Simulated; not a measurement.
Computed with an electronic-structure code, DFT PBE, scalar-relativistic, plane waves, PAW. All cells share a 420 eV cutoff and Γ-centred k meshes spaced at most about 0.3 Å⁻¹ (about 0.25 or finer for metals, 2π included). No spin polarisation.

These are static total energies at zero pressure.

Question: Order these relaxed structures of Hg3IrN2 by energy, lowest first, with the energy over the lowest of them.
A.

```
CELL_PARAMETERS angstrom
5.32294 0.00000 0.00000
-2.66147 4.60980 0.00000
0.00000 0.00000 5.50842
ATOMIC_POSITIONS crystal
Hg 0.00000 0.00000 0.00000
Hg 0.33333 0.66667 0.50000
Hg 0.33333 0.66667 0.00000
Ir 0.00000 0.00000 0.50000
N 0.66667 0.33333 0.60113
N 0.66667 0.33333 0.39887
```

B.

```
CELL_PARAMETERS angstrom
5.91066 0.00000 0.00000
-2.95533 5.11878 0.00000
0.00000 0.00000 4.94523
ATOMIC_POSITIONS crystal
Hg 0.50000 0.00000 0.00000
Hg 0.00000 0.50000 0.00000
Hg 0.50000 0.50000 0.00000
Ir 0.00000 0.00000 0.00000
N 0.00000 0.00000 0.61534
N 0.00000 0.00000 0.38466
```

C.

```
CELL_PARAMETERS angstrom
5.46591 0.00000 0.00000
0.00000 5.46591 0.00000
0.00000 0.00000 4.93374
ATOMIC_POSITIONS crystal
Hg 0.00000 0.00000 0.50000
Hg 0.00000 0.50000 0.00000
Hg 0.50000 0.00000 0.00000
Ir 0.50000 0.50000 0.00000
N 0.50000 0.50000 0.61620
N 0.50000 0.50000 0.38381
```

Answer: C (0 meV/atom), B (110 meV/atom), A (654 meV/atom). Forms: C P4/mmm; B P6/mmm; A P-6m2. Counting N atoms around Hg and Ir (those within 1.25 times the shortest such distance or 1.15 times the sum of covalent radii; a plus sign parts nearer from farther groups; the shortest distance is added where it is long for a bond; a slash parts the counts of unlike sites): C has Hg 4+4 from 3.3 Å/8 from 3.9 Å, Ir 2; B has Hg 4+4 from 3.5 Å, Ir 2; A has Hg 6 from 3.1 Å/6+6 from 3.8 Å, Ir 6 from 3.1 Å. C holds N–N pairs (shortest 1.15 Å); B holds N–N pairs (shortest 1.14 Å); A holds N–N pairs as short as in free N₂ molecules (shortest 1.11 Å). Origin: A and B, invented; C, invented, then shaken at random and relaxed again. Even the lowest of the cells shown lies +0.10 eV/atom against the elements.

These runs have no spin–orbit coupling, which can matter for Hg and Ir. A magnetic state wasn't ruled out in cells without spin, among them P4/mmm, P6/mmm, P-6m2. Cells relaxed within their symmetry can be saddle points. Some structure types and database cells were kept out of the candidates from the start, so a known form may be missing.
